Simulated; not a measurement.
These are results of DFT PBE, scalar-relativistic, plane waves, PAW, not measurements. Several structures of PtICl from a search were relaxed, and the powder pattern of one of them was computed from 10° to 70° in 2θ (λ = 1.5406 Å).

Cu Kα1 powder pattern (kinematic, no thermal factors).
```json
{"2θ (°)": "12.54", "relative intensity": "3"}
{"2θ (°)": "15.33", "relative intensity": "38"}
{"2θ (°)": "16.30", "relative intensity": "100"}
{"2θ (°)": "19.28", "relative intensity": "20"}
{"2θ (°)": "22.39", "relative intensity": "13"}
{"2θ (°)": "23.73", "relative intensity": "6"}
{"2θ (°)": "24.38", "relative intensity": "3"}
{"2θ (°)": "25.24", "relative intensity": "4"}
{"2θ (°)": "26.26", "relative intensity": "5"}
{"2θ (°)": "26.48", "relative intensity": "6"}
{"2θ (°)": "27.50", "relative intensity": "8"}
{"2θ (°)": "27.64", "relative intensity": "2"}
{"2θ (°)": "28.93", "relative intensity": "4"}
{"2θ (°)": "29.10", "relative intensity": "2"}
{"2θ (°)": "29.46", "relative intensity": "8"}
{"2θ (°)": "30.95", "relative intensity": "4"}
{"2θ (°)": "31.04", "relative intensity": "3"}
{"2θ (°)": "32.54", "relative intensity": "4"}
{"2θ (°)": "32.94", "relative intensity": "15"}
{"2θ (°)": "33.33", "relative intensity": "29"}
{"2θ (°)": "34.28", "relative intensity": "6"}
{"2θ (°)": "36.30", "relative intensity": "28"}
{"2θ (°)": "37.18", "relative intensity": "9"}
{"2θ (°)": "38.31", "relative intensity": "26"}
{"2θ (°)": "38.92", "relative intensity": "1"}
{"2θ (°)": "39.78", "relative intensity": "3"}
{"2θ (°)": "39.86", "relative intensity": "3"}
{"2θ (°)": "40.14", "relative intensity": "2"}
{"2θ (°)": "41.41", "relative intensity": "5"}
{"2θ (°)": "45.34", "relative intensity": "3"}
{"2θ (°)": "45.69", "relative intensity": "8"}
{"2θ (°)": "45.90", "relative intensity": "19"}
{"2θ (°)": "47.19", "relative intensity": "7"}
{"2θ (°)": "47.52", "relative intensity": "2"}
{"2θ (°)": "47.79", "relative intensity": "5"}
{"2θ (°)": "48.57", "relative intensity": "3"}
{"2θ (°)": "49.18", "relative intensity": "3"}
{"2θ (°)": "49.20", "relative intensity": "13"}
{"2θ (°)": "49.95", "relative intensity": "7"}
{"2θ (°)": "50.34", "relative intensity": "6"}
{"2θ (°)": "50.43", "relative intensity": "4"}
{"2θ (°)": "51.24", "relative intensity": "4"}
{"2θ (°)": "52.57", "relative intensity": "3"}
{"2θ (°)": "52.90", "relative intensity": "10"}
{"2θ (°)": "54.03", "relative intensity": "3"}
{"2θ (°)": "54.53", "relative intensity": "4"}
{"2θ (°)": "55.39", "relative intensity": "2"}
{"2θ (°)": "55.93", "relative intensity": "5"}
{"2θ (°)": "56.02", "relative intensity": "1"}
{"2θ (°)": "56.78", "relative intensity": "1"}
{"2θ (°)": "56.78", "relative intensity": "1"}
{"2θ (°)": "57.42", "relative intensity": "1"}
{"2θ (°)": "58.40", "relative intensity": "2"}
{"2θ (°)": "59.63", "relative intensity": "7"}
{"2θ (°)": "59.93", "relative intensity": "1"}
{"2θ (°)": "60.32", "relative intensity": "2"}
{"2θ (°)": "60.58", "relative intensity": "1"}
{"2θ (°)": "60.89", "relative intensity": "2"}
{"2θ (°)": "61.14", "relative intensity": "5"}
{"2θ (°)": "62.03", "relative intensity": "2"}
{"2θ (°)": "63.78", "relative intensity": "4"}
{"2θ (°)": "64.51", "relative intensity": "1"}
{"2θ (°)": "64.71", "relative intensity": "1"}
{"2θ (°)": "66.38", "relative intensity": "2"}
{"2θ (°)": "66.42", "relative intensity": "2"}
{"2θ (°)": "67.97", "relative intensity": "1"}
{"2θ (°)": "68.39", "relative intensity": "2"}
{"2θ (°)": "69.10", "relative intensity": "2"}
```

**Question.** Which structure gives it?
A.

```cif
data_structure
_symmetry_space_group_name_H-M 'Pmmn:1'
_symmetry_Int_Tables_number 59
_cell_length_a 3.6750
_cell_length_b 9.2764
_cell_length_c 7.5988
_cell_angle_alpha 90.000
_cell_angle_beta 90.000
_cell_angle_gamma 90.000
_cell_volume 259.05
loop_
_atom_site_label
_atom_site_type_symbol
_atom_site_symmetry_multiplicity
_atom_site_Wyckoff_symbol
_atom_site_fract_x
_atom_site_fract_y
_atom_site_fract_z
_atom_site_occupancy
Pt1 Pt 2 a 0.00000 0.00000 0.38015 1
I1 I 2 b 0.50000 0.00000 0.61447 1
Cl1 Cl 2 b 0.50000 0.00000 0.17716 1
```

B.

```cif
data_structure
_symmetry_space_group_name_H-M 'Fmm2'
_symmetry_Int_Tables_number 42
_cell_length_a 3.6786
_cell_length_b 9.3754
_cell_length_c 14.0962
_cell_angle_alpha 90.000
_cell_angle_beta 90.000
_cell_angle_gamma 90.000
_cell_volume 486.16
loop_
_atom_site_label
_atom_site_type_symbol
_atom_site_symmetry_multiplicity
_atom_site_Wyckoff_symbol
_atom_site_fract_x
_atom_site_fract_y
_atom_site_fract_z
_atom_site_occupancy
Pt1 Pt 4 a 0.00000 0.00000 0.00557 1
I1 I 4 a 0.00000 0.00000 0.37954 1
Cl1 Cl 4 a 0.50000 0.00000 0.11489 1
```

C.

```cif
data_structure
_symmetry_space_group_name_H-M 'P4/mmm'
_symmetry_Int_Tables_number 123
_cell_length_a 4.0015
_cell_length_b 4.0015
_cell_length_c 4.8329
_cell_angle_alpha 90.000
_cell_angle_beta 90.000
_cell_angle_gamma 90.000
_cell_volume 77.38
loop_
_atom_site_label
_atom_site_type_symbol
_atom_site_symmetry_multiplicity
_atom_site_Wyckoff_symbol
_atom_site_fract_x
_atom_site_fract_y
_atom_site_fract_z
_atom_site_occupancy
Pt1 Pt 1 c 0.50000 0.50000 0.00000 1
I1 I 1 a 0.00000 0.00000 0.00000 1
Cl1 Cl 1 d 0.50000 0.50000 0.50000 1
```

D.

```cif
data_structure
_symmetry_space_group_name_H-M 'P2/m'
_symmetry_Int_Tables_number 10
_cell_length_a 7.0642
_cell_length_b 3.6486
_cell_length_c 9.2170
_cell_angle_alpha 90.000
_cell_angle_beta 93.605
_cell_angle_gamma 90.000
_cell_volume 237.09
loop_
_atom_site_label
_atom_site_type_symbol
_atom_site_symmetry_multiplicity
_atom_site_Wyckoff_symbol
_atom_site_fract_x
_atom_site_fract_y
_atom_site_fract_z
_atom_site_occupancy
Pt1 Pt 1 h 0.50000 0.50000 0.50000 1
Pt2 Pt 1 a 0.00000 0.00000 0.00000 1
I1 I 2 m 0.67040 0.00000 0.35574 1
Cl1 Cl 2 n 0.16614 0.50000 0.10801 1
```

**Answer.** D. Its strongest line, at 2θ = 16.30°, has d = λ/(2 sin θ) = 5.433 Å and is the (1 0 1) reflection of the conventional P2/m cell with a = 7.064 Å, b = 3.649 Å, c = 9.217 Å, β = 93.6°. The others have their strongest lines at 11.6° (Pmmn); 18.3° (P4/mmm); 18.9° (Fmm2). In energy it is level with the lowest of those shown within the noise.

These are computed cells and needn't be stable.

Run times: 4 of the runs behind this (PBE cell relaxation; inputs of 3 to 6 atoms) took 66 s to 3.1 min of wall time each, on one thread of Intel Xeon at 2.7 GHz. Launch command: `dft run input.yaml --threads 1 --pin off --max-ram 2560MiB --backend cpu --events-out ev --progress --plain --runs-dir out`. The hosts were shared, so the times are rough. The program was a development build.
